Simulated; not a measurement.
A relaxed cell of Zn4SO3 is given with its symmetry left out. The cell was found from a structure generator's guess, not taken from experiment.

The calculation used an electronic-structure code, DFT PBE, scalar-relativistic, plane waves, PAW. Cutoff 420 eV, Γ-centred mesh, Gaussian smearing, no spin polarisation.

```cif
data_structure
_symmetry_space_group_name_H-M 'P 1'
_symmetry_Int_Tables_number 1
_cell_length_a 3.3245
_cell_length_b 3.3245
_cell_length_c 8.6919
_cell_angle_alpha 90.000
_cell_angle_beta 90.000
_cell_angle_gamma 90.000
_cell_volume 96.06
loop_
_atom_site_label
_atom_site_type_symbol
_atom_site_fract_x
_atom_site_fract_y
_atom_site_fract_z
_atom_site_occupancy
Zn1 Zn 0.00000 0.00000 0.77437 1
Zn2 Zn 0.50000 0.50000 0.00000 1
Zn3 Zn 0.00000 0.00000 0.22563 1
Zn4 Zn 0.50000 0.50000 0.50000 1
S1 S 0.00000 0.00000 0.50000 1
O1 O 0.00000 0.00000 0.00000 1
O2 O 0.50000 0.50000 0.23215 1
O3 O 0.50000 0.50000 0.76785 1
```

Formation energies are uncorrected and refer to the elements' standard structures at the same level (O₂ as a molecule).

Question: What space group does it have?

Answer: P4/mmm (No. 123), with S and O ordered on rock salt sites. Conventional cell: a = 3.324 Å, c = 8.692 Å. Zn on a site of symmetry 4mm is surrounded by 1 O at 1.96 Å, 4 O at 2.35 Å and 1 S at 2.38 Å; Zn on a site of symmetry 4/mmm has 2 O at 2.02 Å and 4 O at 2.35 Å; S has 6 Zn at 2.35–2.38 Å; O on a site of symmetry 4/mmm is surrounded by 2 Zn at 1.96 Å and 4 Zn at 2.35 Å; 2 more sites not described.

Question: How far does it lie from the elements in energy?

Answer: −0.955 eV/atom.

Question: Is it a metal?

Answer: No, the gap on the 10×10×4 mesh is 0.40 eV.

The last run used a 10×10×4 mesh (in the run's order of axes) for its 8-atom cell and Gaussian smearing of 0.02 eV. Kohn–Sham gaps at this level usually fall short of measured ones. The reference form of S is held partly by dispersion forces, which this level lacks. A structure relaxed within its symmetry needn't be a true minimum. Another cell of Zn4SO3 relaxed alike, in P-4m2, lies 246 meV/atom lower, so this cell isn't the stable form at this level.

Wall times with 8 atoms in the input, where recorded: PBE single point (2 runs), 6.2 to 23 s each; PBE cell relaxation (3 runs), 51 s to 4.6 min each. They ran on one thread of Arm Neoverse V2. Launch command: `dft run input.yaml --threads 1 --pin off --max-ram 2560MiB --backend cpu --events-out ev --progress --plain --runs-dir out`. Each time covers all that its run computed. The hosts were shared, so the times are rough. The program was a development build.
